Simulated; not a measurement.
Computed with DFT PBE, scalar-relativistic, plane waves, PAW. All cells share a 420 eV cutoff and Γ-centred k meshes spaced about 0.3 Å⁻¹ or finer (0.25 for metals, 2π included). No spin polarisation.

Relaxed structures of Li₄GeN₂, with energies over the first row. Coordination counts Ge or Li atoms around N (for each partner element, those within 1.25 times its shortest distance or 1.15 times the sum of covalent radii, where it is the nearest in units of that sum or under 1.3; a plus sign parts groups by distance over the sum of covalent radii).

```
#  form                               sites  V (Å³/atom)  coordination  ΔE (meV/atom)
1    Cm  Li 2a, 2a, 2a, 2a; Ge 2a; N 2a, 2a         11.9           N 7              0
2  Imm2              Li 4d, 4d; Ge 2a; N 4d         11.9         N 6+1              6
3  Imm2                  Li 8e; Ge 2a; N 4d         14.9           N 5             47
4  Immm                  Li 8l; Ge 2a; N 4i         12.8           N 7            131
5  C2/m              Li 4i, 4i; Ge 2a; N 4i         12.6           N 7            160
```

A further structure, relaxed alike:

```xyz
7
Lattice="1.7834 1.0296 6.5240 -1.7834 1.0296 6.5240 0.0000 -2.0592 6.5240" Properties=species:S:1:pos:R:3 pbc="T T T"
Li    0.0000    0.0000    3.9398
Li    0.0000    0.0000   15.6322
Li    0.0000    0.0000    8.0555
Li    0.0000    0.0000   11.5165
Ge    0.0000    0.0000    0.0000
N     0.0000    0.0000   17.6680
N     0.0000    0.0000    1.9040
```

Question: Where does it fall in the ranking, and at what energy?

Answer: It falls between rows 3 and 4, 83 meV/atom above row 1, with space group R-3m (No. 166) and 10.3 Å³/atom. Counting Ge or Li atoms around N, this cell has N 8 and row 1 has N 7. Li on its first site has 1 N at 2.04 Å, 3 N at 2.17 Å, 3 Li at 2.31 Å and 3 Li at 2.47 Å; Li on its second site has 3 N at 2.09 Å, 3 Li at 2.31 Å and 3 Ge at 2.57 Å; Ge has 2 N at 1.90 Å and 6 Li at 2.57 Å; N has 1 Ge at 1.90 Å and 7 Li at 2.04–2.17 Å.

For metals, differences of a few meV/atom aren't resolved. With atoms moved at random, row 1, row 2 and row 3 came back. Row 4, row 5 and the further cell had no clear such test and can be saddle points.

Wall time of the runs, where recorded: PBE cell relaxation (6 runs, 7 atoms), 46 s to 2.7 min each on one thread; PBE phonon run, 23 min on 3 threads. They ran on Intel Xeon 6975P-C (Granite Rapids). Launch command of the longest: `dft run input.yaml --threads 3 --pin off --max-ram 7680MiB --backend cpu --events-out ev --progress --plain --runs-dir out`. This isn't a like-for-like benchmark. The hosts were shared, so the times are rough. The program was a development build.
